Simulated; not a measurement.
**NbTe2: one candidate of a structure search**

The task: take a trial cell of NbTe2 to zero force and stress.

Method: DFT PBE, scalar-relativistic, plane waves, PAW.

## (1) Starting point

It takes space group P-6m2 (No. 187, hexagonal). Conventional cell: a = 3.691 Å, b = 3.691 Å, c = 30.961 Å, α = 90.00°, β = 90.00°, γ = 120.00°. Around Nb (site symmetry -6m2) lie 6 Te at 2.82 Å. Te (site symmetry 3m) has 3 Nb at 2.82 Å as nearest neighbours.

As a file:

```cif
data_structure
_symmetry_space_group_name_H-M 'P 1'
_symmetry_Int_Tables_number 1
_cell_length_a 3.6910
_cell_length_b 3.6910
_cell_length_c 30.9607
_cell_angle_alpha 90.000
_cell_angle_beta 90.000
_cell_angle_gamma 120.000
_cell_volume 365.28
loop_
_atom_site_label
_atom_site_type_symbol
_atom_site_fract_x
_atom_site_fract_y
_atom_site_fract_z
_atom_site_occupancy
Nb1 Nb 0.00000 0.00000 0.29094 1
Te1 Te 0.66667 0.33333 0.23121 1
Te2 Te 0.66667 0.33333 0.35068 1
```

The start is the relaxed end of an invented cell (made as: species swapped into a sheet of the NbSe2 type), taken up again for a closer look.

Only a and b are periodic; c spans vacuum, so the box's volume, pressure and space group aren't properties of the sheet.

## (2) A first look at the guess

input.yaml

```yaml
crystal:
  lattice:
    - [3.691003, 0.0, 0.0]
    - [-1.845501, 3.196503, 0.0]
    - [0.0, 0.0, 30.960658]
  atoms:
    - { symbol: Nb, position: [0.0, 0.0, 0.290944], spin: 0.48 }
    - { symbol: Te, position: [0.666667, 0.333333, 0.23121] }
    - { symbol: Te, position: [0.666667, 0.333333, 0.350678] }
  periodic: [true, true, false]
basis:
  ecutwfc: 420
kpoints:
  mp_grid: { grid: [6, 6, 1] }
hamiltonian:
  xc: pbe
scf:
  occupations: { method: gaussian, width: 0.1 }
  lower_state_search: "off"
output:
  forces: true
  stress: true
  eigenvalues: true
  populations: true
magnetization:
  spin_polarized: true
```

The run is started by

```
$ dft run input.yaml --threads 1 --pin off --max-ram 3072MiB --backend cpu --events-out ev --progress --plain --runs-dir out
```

The log of the run (excerpt; [...] marks lines left out):

```text
[...]
SCF converged after 17 iterations
Magnetization: 0.4705 μB (22.7353 up, 22.2647 down)
Absolute magnetization: 0.5153 μB (∫|ρ↑−ρ↓|, with the PAW one-centre terms)
Spin contamination: 0.0038 ħ² per cell (⟨S²⟩ above its minimum at these occupations)
Per-site moments (μB) at R_I (Å): [(0.31512705109795114, 1.163912705408881), (0.0011693002801229728, 1.163912705408881), (0.0011693002801229785, 1.163912705408881)]
Free energy (F): -18513.489686 eV
[...]
E sigma→0 (E₀):  -18513.482192 eV
Entropy (-TS):   -0.014989 eV (-4.996 meV/atom)
Fermi energy:    -5.045328 eV
[...]
--- Forces (eV/Å), atoms counted from 1 ---
  atom   1  Nb     0.00000000    -0.00000000     0.00000000
  atom   2  Te     0.00000000     0.00000000     0.02369598
  atom   3  Te     0.00000000     0.00000000    -0.02369598
[...]
--- 2D stress c σ (N/m, compression-positive) ---
       -0.096663      -0.000000       0.000000
       -0.000000      -0.096663       0.000000
        0.000000       0.000000       0.000000
  P = ½ c Tr σ = -0.0967 N/m
--- Band table (eV; the first three rows and the last of 14) ---
[...]
--- Löwdin populations: 3 sites ---
  site symbol       q [e]    m [muB]
     0     Nb     12.9011     0.4684
     1     Te     15.9581    -0.0034
     2     Te     15.9581    -0.0034
  spilling = 0.004058 (of n_electrons = 45.000000)
```

It took 19 s on 1 thread of Intel Xeon Platinum 8488C (Sapphire Rapids), shared host; peak memory 0.58 GiB.

Site by site:

```
atom  moment in the atom's sphere (μB)  Löwdin electrons
 Nb1                              0.32             12.90
 Te2                              0.00             15.96
 Te3                              0.00             15.96
```

The Löwdin counts miss 0.18 of the 45 electrons, which the atomic orbitals do not span, so they are no charges.

Read-out: largest force 0.02 eV/Å, gap on this mesh none (metal). The coarse relaxation is skipped.

## (3) Full relaxation

input.yaml

```yaml
crystal:
  lattice:
    - [3.691003, 0.0, 0.0]
    - [-1.845501, 3.196503, 0.0]
    - [0.0, 0.0, 30.960658]
  atoms:
    - { symbol: Nb, position: [0.0, 0.0, 0.290944], spin: 0.35 }
    - { symbol: Te, position: [0.666667, 0.333333, 0.23121] }
    - { symbol: Te, position: [0.666667, 0.333333, 0.350678] }
  periodic: [true, true, false]
basis:
  ecutwfc: 420
kpoints:
  mp_grid: { grid: [12, 12, 1] }
hamiltonian:
  xc: pbe
scf:
  occupations: { method: gaussian, width: 0.1 }
output:
  forces: true
  stress: true
  eigenvalues: true
  populations: true
  write_density: true
  write_potential: true
  elf: true
  volumetric_format: npy
magnetization:
  spin_polarized: true
relax:
  adjacent_minimum: "off"
  f_tol: 0.01
  max_steps: 80
  cell: { stress_2d_tol: 0.02 }
```

The run is started by

```
$ dft run input.yaml --threads 1 --pin off --max-ram 3072MiB --backend cpu --events-out ev --progress --plain --runs-dir out
```

The log of the run (excerpt; [...] marks lines left out):

```text
Warning: the atoms were moved onto the symmetric positions of the space group found under crystal.symmetry.tolerance 1.0e-5 (fractional; no operation is sought that the atoms, as they stand in a round, miss by more than twice it, and no atom is moved by as much as it), and the run uses [...]
Warning: RAYON_NUM_THREADS=1 ignored (pool sized by the plan → 1); use --threads N
[...]
Pseudopotentials: kind: paw
Pseudopotential: Nb, paw, valence charge 13, recommended cutoff 420 eV (normal), Nb.paw
Pseudopotential: Te, paw, valence charge 16, recommended cutoff 420 eV (normal), Te.paw
Functional definition: PBE
[...]
Crystal: 3 atoms, lattice volume = 365.283 Å³
Basis set: ecut = 420 eV, 7135 PW (Γ), exchange–correlation on 50×50×432 points (8 copies of the dense FFT grid, shifted against one another)
Bands: 28, of which v1, the nominal top of the filled ones, is band 23 counted from 1 (22 counted from 0)
Symmetry: 12 space group operations
Space group: P-6m2 (ITA 187), of the structure as read, at distance tolerance 7.1e-5 Å
Magnetic group: BNS 187.209 (UNI 1439), of the structure as read, at distance tolerance 7.1e-5 Å
k-points: 19 of 144 (time reversal used)
[...]
WARN: The output density's exchange-correlation potential varies sharply where the density is thin. Do not read a vacuum level from v_tot or v_xc, or from such a field of the output density. On a cell that repeats whose density bears no net charge and no dipole along the vacuum's axis use [...]
Fermi energy:    -5.026585 eV
[...]
--- Forces (eV/Å), atoms counted from 1 ---
  atom   1  Nb     0.00000000     0.00000000     0.00000000
  atom   2  Te     0.00000000     0.00000000     0.00032087
  atom   3  Te     0.00000000     0.00000000    -0.00032087
[...]
--- 2D stress c σ (N/m, compression-positive) ---
       -0.017178      -0.000000       0.000000
       -0.000000      -0.017178       0.000000
        0.000000       0.000000       0.000000
  P = ½ c Tr σ = -0.0172 N/m
--- Band table (eV; the first three rows and the last of 38) ---
[...]
--- Relaxed structure (1 steps of the walk, 1 accepted, 1 SCFs on fresh bases) ---
  F+E_penalty+E_count = -18513.48894258 eV   max|allowed force component| = 3.209e-4 eV/Å   (the final SCF, on the basis selected at the relaxed cell)
  cell:  # Å, volume = 365.2832 Å³
    - [3.691003367515476, -2.886751344658992e-7, 0.0]
    - [-1.845501433757738, 3.19650282605988, 0.0]
    - [0.0, 0.0, 30.960658]
  atoms:
    - { symbol: Nb, position: [3.2895477418686415e-17, 3.7007451800691625e-17, 0.290944] }
    - { symbol: Te, position: [0.6666666666666667, 0.3333333333333334, 0.23121] }
    - { symbol: Te, position: [0.6666666666666667, 0.3333333333333334, 0.350678] }
--- Löwdin populations: 3 sites ---
  site symbol       q [e]    m [muB]
     0     Nb     12.8990     0.6620
     1     Te     15.9601     0.0104
     2     Te     15.9601     0.0104
  spilling = 0.004017 (of n_electrons = 45.000000)
```

Run time: 81 s. Hardware: 1 thread of Intel Xeon Platinum 8488C (Sapphire Rapids), shared host; peak memory 0.76 GiB.

Step by step:

```
step  energy from step 1 (eV/cell)  largest force component (eV/Å)  area (Å²)
   1                        0.0000                          0.0003     11.798
   2                        0.0000                          0.0003     11.798
```

Step 1 is the start. The plane-wave basis is chosen anew at step 2, where the geometry repeats and the energy can jump.

```
                                                before           after
                                 a (Å)           3.691           3.691
                                 b (Å)           3.691           3.691
                                 γ (°)           120.0           120.0
                        area (Å²/atom)            3.93            3.93
thickness between outermost nuclei (Å)            3.70            3.70
                 shortest distance (Å)           2.822           2.822
                           layer group  p-6m2 (No. 78)  p-6m2 (No. 78)
```

By site:

```
atom  moment in the atom's sphere (μB)  Löwdin electrons
 Nb1                              0.44             12.90
 Te2                              0.01             15.96
 Te3                              0.01             15.96
```

The Löwdin counts miss 0.18 of the 45 electrons, which the atomic orbitals do not span, so they are no charges.

Density in a lattice plane of the grid's cell (edges 3.69 and 30.96 Å, at 0.333 of the third edge), which holds Te.

Ten even steps from ' ' (0.00 e/Å³) to '@' (16.02 e/Å³):
```
            
            
            
            
            
            
            
            
            
            
            
            
      ::@@::
            
        ::  
            
            
            
            
            
```
Columns run along the first of these edges and rows up along the second, over one cell in 6 and 20 even steps from the bottom left corner. Atoms in the plane (fractional): Te at (0.67, 0.23), Te at (0.67, 0.35).

ELF in the same plane.

Ten even steps from ' ' (0.00) to '@' (0.86):
```
            
            
            
            
            
            
            
            
            
            
        ..  
==  ==@@@@@@
**::**::  --
..::..------
##::##++::++
**  **%%##%%
      --==--
            
            
            
```
Columns run along the first of these edges and rows up along the second, over one cell in 6 and 20 even steps from the bottom left corner. Atoms in the plane (fractional): Te at (0.67, 0.23), Te at (0.67, 0.35).

Both are smooth fields of the valence electrons: close to the nuclei they are not physical.

Spin density (up less down) in a lattice plane of the grid's cell (edges 3.69 and 30.96 Å, at 0.333 of the third edge), which holds Te.

Ten even steps from ' ' (0.00 e/Å³) to '@' (0.04 e/Å³):
```
            
            
            
            
            
            
            
            
            
            
            
        ..  
            
**@@**..  ::
......      
      ..::..
            
            
            
            
```
Columns run along the first of these edges and rows up along the second, over one cell in 6 and 20 even steps from the bottom left corner. Atoms in the plane (fractional): Te at (0.67, 0.23), Te at (0.67, 0.35).

The highest ELF values outside the cores: 0.86 beside Te, off the lines to its neighbours, 1.5 Å from Te; 0.68 on the Te–Nb line, 1.3 Å from Te.

## (4) What came out

| quantity | value |
| --- | --- |
| symmetry at the end (tolerance 0.05 Å) | layer group p-6m2 (No. 78) |
| relaxed cell | a = 3.691 Å, b = 3.691 Å, γ = 120.0° |
| area | 3.93 Å²/atom |
| thickness between outermost nuclei | 3.70 Å |
| energy over the elements | -0.43 eV/atom |
| gap on the mesh | none (metal) |
| total moment | 0.70 μB/cell |

**Reading.** The layer group p-6m2 (No. 78) is kept, at nearly the size of the first guess. It lies below the elements, which doesn't yet make it stable: competing phases were not computed in this session. No finished test with a distortion of lower symmetry is shown, so the end may be a saddle point. Spin-orbit coupling is left out for Te. Other magnetic orders were not searched.
